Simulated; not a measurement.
An input:

```yaml
crystal:
  lattice:
    - [0.0, 3.1594768862, 3.1594768862]
    - [3.1594768862, 0.0, 3.1594768862]
    - [3.1594768862, 3.1594768862, 0.0]
  atoms:
    - { symbol: Sr, position: [0.0, 0.0, 0.0] }
hamiltonian:
  xc: blyp
  pseudopotentials:
    kind: paw
    paw:
      Sr: "pseudopotentials/Sr.paw"
basis:
  ecutwfc: 420
  fft_grid_basis: typed
kpoints:
  mp_grid: { grid: [15, 15, 15], shift: [0, 0, 0] }
magnetization:
  spin_polarized: false
scf:
  occupations: { method: fermi_dirac, width: 0.1 }
output:
  stress: true
```

Terminal output

```
Engine: dft, x86_64-unknown-linux-gnu
Pseudopotentials: kind: paw
Pseudopotential: Sr, paw, valence charge 10, recommended cutoff 420 eV (normal) 
Functional definition: BLYP
  parameter beta = 0.0042
  parameter a = 0.04918
  parameter b = 0.132
  parameter c = 0.2533
  parameter d = 0.349
  exchange = b88_x(beta = beta)
  correlation = lyp_c(a = a, b = b, c = c, d = d)
Crystal: 1 atoms, lattice volume = 63.078 Å³
Basis set: ecut = 420 eV, 1243 PW (Γ), exchange–correlation on 60×60×60 points (8 copies of the dense FFT grid, shifted against one another)
Bands: 9, of which v1, the nominal top of the filled ones, is band 5 counted from 1 (4 counted from 0)
Symmetry: 48 space group operations
Space group: Fm-3m (ITA 225), of the structure as read, at distance tolerance 4.0e-5 Å
k-points: 120 of 3375
Non-local potential: Sr, projectors of the file, l = 0: 3, l = 1: 2, l = 2: 2
PAW form: soft (Blöchl's): semilocal exchange-correlation on the pseudo side does not see the compensation charge
PAW frozen core: Sr, regenerated for the run's functional, and the local potential with it (the file was generated under x = pbe(κ = 0.804, μ = 0.2195149727645171), c = pbe(β = 0.06672455060314922))
PAW one-centre angular grid: Sr, 110 points (default); XC on 64 Gauss nodes
Initial density: superposition of atomic densities (neutral atoms: chi_scale 0, normalization atom), corrected by the library's trained network
Initial wavefunctions: pseudopotential atomic-orbital guess
Functional: x = b88, c = lyp
SCF iter   1: F=—  HF=-3556.602458 eV  |F-HF|=—  |Δ(HF+E_count)|=         —  Δρ=2.52e-3  dr2=2.86e-3  ethr=1.77e-3  ⟨swp⟩=6.8  Hψ=9561  notcnv=0
SCF iter   2: F=—  HF=-3556.603091 eV  |F-HF|=—  |Δ(HF+E_count)|=   6.33e-4  Δρ=1.39e-3  dr2=1.42e-3  ethr=2.86e-5  ⟨swp⟩=2.2  Hψ=2458  notcnv=0
SCF iter   3: F=—  HF=-3556.603560 eV  |F-HF|=—  |Δ(HF+E_count)|=   4.69e-4  Δρ=3.07e-4  dr2=1.10e-4  ethr=1.42e-5  ⟨swp⟩=3.0  Hψ=1591  notcnv=0
SCF iter   4: F=—  HF=-3556.603625 eV  |F-HF|=—  |Δ(HF+E_count)|=   6.48e-5  Δρ=9.52e-5  dr2=7.35e-6  ethr=1.10e-6  ⟨swp⟩=2.5  Hψ=1483  notcnv=0
SCF iter   5: F=—  HF=-3556.603629 eV  |F-HF|=—  |Δ(HF+E_count)|=   4.85e-6  Δρ=4.28e-5  dr2=1.71e-6  ethr=7.35e-8  ⟨swp⟩=2.3  Hψ=1394  notcnv=0
SCF iter   6: F=—  HF=-3556.603633 eV  |F-HF|=—  |Δ(HF+E_count)|=   3.15e-6  Δρ=1.41e-5  dr2=2.08e-7  ethr=1.71e-8  ⟨swp⟩=3.0  Hψ=1701  notcnv=0
SCF iter   7: F=-3556.603633 eV  HF=-3556.603633 eV  |F-HF|=3.31e-8  |Δ(HF+E_count)|=   2.98e-7  Δρ=6.97e-6  dr2=2.67e-8  ethr=1.00e-9  ⟨swp⟩=5.7  Hψ=3712  notcnv=0
SCF 1 converged in 7 iterations: F = -3556.603633 eV  dr2 = 2.67e-8
SCF converged after 7 iterations
Free energy (F): -3556.603633 eV
Harris-Foulkes:  -3556.603633 eV  (|F-HF|=3.31e-8)
Internal energy: -3556.558228 eV  (E = F + TS)
E sigma→0 (E₀):  -3556.580931 eV
Entropy (-TS):   -0.045405 eV (-45.405 meV/atom)
Fermi energy:    4.619900 eV
--- Per-component energies (eV) ---
  E_band       = -143.798069
  E_kinetic    = 240.284829
  E_local      = -809.755291  (includes V_loc(G=0)·N_el)
  E_nonlocal   = 204.072387
  E_hartree    = 209.105998
  E_xc         = -168.645769
  E_vxc        = -155.224841  (∫ρ·V_xc dr)
  E_paw        = -2709.295564  (= ΣΔE_a)
  E_vpaw       = -41.390164  (= ΣTr[D̂ρ^β])
  E_aug_tail   = -0.000001  (compensation charges beyond the density's cutoff)
  E_ewald      = -522.399679
  E_core_change = 0.074863  (= ΣΔE_core)
  E_smearing   = -0.045405  (= −TS)
  E_closure    = 0.000000  (closes the sum)
  Σ components = -3556.603633   (vs F -3556.603633, Δ=0.00e0)
--- Stress (GPa, compression-positive) ---
       -0.957526       0.000000      -0.000000
        0.000000      -0.957526      -0.000000
       -0.000000       0.000000      -0.957526
  P = ⅓ Tr σ = -0.9575 GPa (-9.575 kbar)
```

The BLYP equation of state behind this needed 4.2 s (wall time) on one thread (processor not recorded). The program was a development build.
